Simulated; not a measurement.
All numbers below come from an electronic-structure code, DFT PBE, scalar-relativistic, plane waves, PAW. Settings: cutoff 420 eV, Γ-centred meshes spaced at most about 0.3 Å⁻¹, and about 0.25 Å⁻¹ or finer for metals (2π included), Gaussian smearing. No spin polarisation.

Temperature and zero-point effects are left out.

**Question.** Order these relaxed structures of Ge₄P by energy, lowest first, with the energy over the lowest of them.
A.

```
Ge P
1.0
     3.89919    0.00000    0.00000
     0.00000    3.89919    0.00000
     0.00000    0.00000    6.64549
Ge P
4 1
Direct
  0.50000 0.00000 0.29163
  0.00000 0.50000 0.70837
  0.50000 0.00000 0.70837
  0.00000 0.50000 0.29163
  0.00000 0.00000 0.00000
```

B.

```
Ge P
1.0
     5.62458    0.00000    0.00000
    -2.81229    4.87103    0.00000
     0.00000    0.00000    4.73031
Ge P
4 1
Direct
  0.50000 0.00000 0.50000
  0.00000 0.50000 0.50000
  0.50000 0.50000 0.50000
  0.00000 0.00000 0.50000
  0.00000 0.00000 0.00000
```

**Answer.** A (0 meV/atom), B (438 meV/atom). Forms: A P4/mmm; B P6/mmm. Counting Ge atoms around P (those within 1.25 times the shortest such distance or 1.15 times the sum of covalent radii; the shortest distance is added where it is long for a bond): A has P 8 from 2.7 Å; B has P 2. Both come from invented guesses. The lowest form computed isn't among them: it has space group R-3m (No. 166), 19.3 Å³/atom and lies 171 meV/atom below the best shown. Even the lowest of the cells shown lies +0.34 eV/atom against the elements.

Cells relaxed within their symmetry can be saddle points. Some structure types and database cells were kept out of the candidates from the start, so a known form may be missing.
